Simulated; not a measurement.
## La3InN: the change of pressure and energy above given cell with volume ratio

Results calculated with an electronic-structure code, not measured. Plane-wave density functional theory, PAW datasets, Gaussian smearing 0.05 eV: equation of state, the given zero-pressure cell scaled in volume with shape and atoms relaxed.

The cell before it is scaled or strained (space group Pm-3m, No. 221):
```
CELL_PARAMETERS angstrom
5.06460 0.00000 0.00000
0.00000 5.06460 0.00000
0.00000 0.00000 5.06460
ATOMIC_POSITIONS crystal
La 0.00000 0.50000 0.50000
La 0.50000 0.00000 0.50000
La 0.50000 0.50000 0.00000
In 0.00000 0.00000 0.00000
N 0.50000 0.50000 0.50000
```

Settings of every row: functional PBEsol; exact exchange fraction 0; fraction rule fixed; exchange screening 0 Å⁻¹; dispersion none; spin treatment none; moment partition spheres; spin axis none; wave cutoff 420 eV; k mesh 6x6x6.

Atom hubbard u: 0 on all atoms.

Limits: no spin-orbit coupling, which matters for these elements.

| row | volume ratio | V (Å³/atom) | pressure (GPa) | energy above given cell (meV per atom) |
| --- | --- | --- | --- | --- |
| 1 | 0.96 | 24.942 | 3.18 | 9.79 |
| 2 | 0.98 | 25.462 | ? | ? |
| 3 | 1 | 25.981 | -0.01 | 0 |
| 4 | 1.02 | 26.501 | -1.35 | 2.26 |
| 5 | 1.04 | 27.02 | -2.57 | 8.62 |

Question: what pressure and energy above given cell should row 2 give?

Worked fit of pressure. Take u = (V_r/V)^(2/3) − 1 with V_r = 26.241 Å³ an atom, which is twice the finite (Eulerian) strain; such expansions in the strain, on which the Birch-Murnaghan equation of state is built, carry the rest volume and the bulk modulus. The shown rows have u = 0.03443, 0.00666, -0.00655, -0.01931. Least squares give pressure = −0.7 + 102.43 × u + 296.9 × u² GPa; a straight line predicts inner rows, each left out in turn, worse (root mean square 0.13 against 0.016 GPa). The rows lie off it by 0.00, -0.01, 0.01, 0.00. The pressure vanishes at u = 0.0067, or V = 25.98 Å³ an atom, and there the bulk modulus with shape and atoms relaxed is B = −V dP/dV = (2/3)(1 + u) dP/du = 71.4 GPa. The withheld row has u = 0.02029, so the fit gives −0.7 + 102.43 × (0.02029) + 296.9 × (0.02029)² = 1.50 GPa.

The calculation gave 1.49 GPa. The fit lies 0.01 GPa (0.17 % of the column's range) above it, one unit of the last digit.

Worked fit of energy above given cell. Take u = (V_r/V)^(2/3) − 1 with V_r = 26.241 Å³ an atom, which is twice the finite (Eulerian) strain; such expansions in the strain, on which the Birch-Murnaghan equation of state is built, carry the rest volume and the bulk modulus. The shown rows have u = 0.03443, 0.00666, -0.00655, -0.01931. Least squares give energy above given cell = 0.582 − 170.77 × u + 12726 × u² meV per atom; a straight line predicts inner rows, each left out in turn, worse (root mean square 5.6 against 0.027 meV per atom). The rows lie off it by 0.00, -0.01, 0.01, 0.00. Its lowest point lies at u = 0.0067, or V = 25.98 Å³ an atom, and the curvature there gives the bulk modulus with shape and atoms relaxed, B = (4/9)(1 + u)² E″(u)/V = 70.7 GPa. The withheld row has u = 0.02029, so the fit gives 0.582 − 170.77 × (0.02029) + 12726 × (0.02029)² = 2.36 meV per atom.

The calculation gave 2.31 meV per atom. The fit lies 0.05 meV per atom (2.2 % of the value, 0.51 % of the column's range) above it; its largest miss of a shown row is 0.01 meV per atom.

Cost: 5 of the runs behind this (PBEsol single point; inputs of 5 atoms) took 1.1 s of wall time each, on 8 threads of Arm Neoverse V1. Launch command: `dft run input.yaml --threads 8 --pin off --max-ram 12288MiB --backend cpu --events-out ev --progress --plain --runs-dir out`. The hosts were shared, so the times are rough. The program was a development build.
